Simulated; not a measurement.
# Si₂Ge₃C₅: competing structures

Level of theory: DFT PBE, scalar-relativistic, plane waves, PAW. All cells share a 420 eV cutoff and Γ-centred k meshes spaced at most about 0.3 Å⁻¹ (2π included). No spin polarisation.

The zero of energy is the elements' standard structures at the same level; no fitted shifts are applied.

All energies are static (0 K, no zero-point motion). The comparison covers the computed candidates alone. Kohn–Sham gaps at this level usually fall short of measured ones. The reference form of C is held partly by dispersion forces, which this level lacks.

Invented guesses were relaxed alike, and ends that match in structure were merged. ΔE counts from the first row. Coordination counts C atoms around Ge and Si (those within 1.25 times the shortest such distance or 1.15 times the sum of covalent radii). The ends were matched against large subsets of the Crystallography Open Database and the Materials Project, so a missing match doesn't prove that a structure is unreported.

```tsv
#	reached from	type and space group	atoms	Å³/atom	coordination	ΔE (meV/atom)	gap on mesh (eV)	in databases
1	Si/Ge ordered on a cell of SiC	P3m1 (No. 156)	10	11.5	Si 4, Ge 4	0	1.76	no match
2	Si/Ge ordered on a cell of SiC	P3m1 (No. 156)	10	11.5	Si 4, Ge 4	0	1.82	no match
3	Si/Ge ordered on a cell of SiC	P3m1 (No. 156)	10	11.5	Si 4, Ge 4	4	1.81	no match
```

The first two are tied within the noise. The first: Space group P3m1 (No. 156), trigonal, a = 3.190 Å, c = 13.070 Å. Si on its first site is surrounded by 4 C at 1.89–1.94 Å; Si on its second site has 4 C at 1.90–1.94 Å; Ge on its first site has 4 C at 1.97–1.99 Å; around Ge on its second site lie 4 C at 1.96–2.01 Å; C on its first site has 1 Si at 1.90 Å and 3 Ge at 1.97 Å; 5 more sites not described. Its energy over the elements is +0.201 eV/atom. It can't be a ground state, since the elements alone are lower. An observed structure of this formula, if there is one, may be missing.

Space group P3m1 (No. 156). a = 3.190 Å, b = 3.190 Å, c = 13.070 Å, α = 90.00°, β = 90.00°, γ = 120.00°
| atom | site | symmetry | x | y | z |
| --- | --- | --- | --- | --- | --- |
| Si | 1a | 3m. | 0.0000 | 0.0000 | 0.4017 |
| Si | 1a | 3m. | 0.0000 | 0.0000 | 0.7993 |
| Ge | 1b | 3m. | 0.3333 | 0.6667 | 0.9976 |
| Ge | 1c | 3m. | 0.6667 | 0.3333 | 0.2022 |
| Ge | 1b | 3m. | 0.3333 | 0.6667 | 0.5994 |
| C | 1a | 3m. | 0.0000 | 0.0000 | 0.9445 |
| C | 1c | 3m. | 0.6667 | 0.3333 | 0.3561 |
| C | 1b | 3m. | 0.3333 | 0.6667 | 0.1498 |
| C | 1a | 3m. | 0.0000 | 0.0000 | 0.5461 |
| C | 1b | 3m. | 0.3333 | 0.6667 | 0.7533 |

The second: Space group P3m1 (No. 156), trigonal, a = 3.190 Å, c = 13.070 Å. Around Si on its first site lie 4 C at 1.90–1.94 Å; Si on its second site has 4 C at 1.89–1.94 Å; around Ge on its first site lie 4 C at 1.97–1.99 Å; C on its first site has 1 Si at 1.90 Å and 3 Ge at 1.97 Å; 6 more sites not described. Counting C atoms around Ge and Si, the first and the second both have Si 4, Ge 4. Cells relaxed within their symmetry can be saddle points.
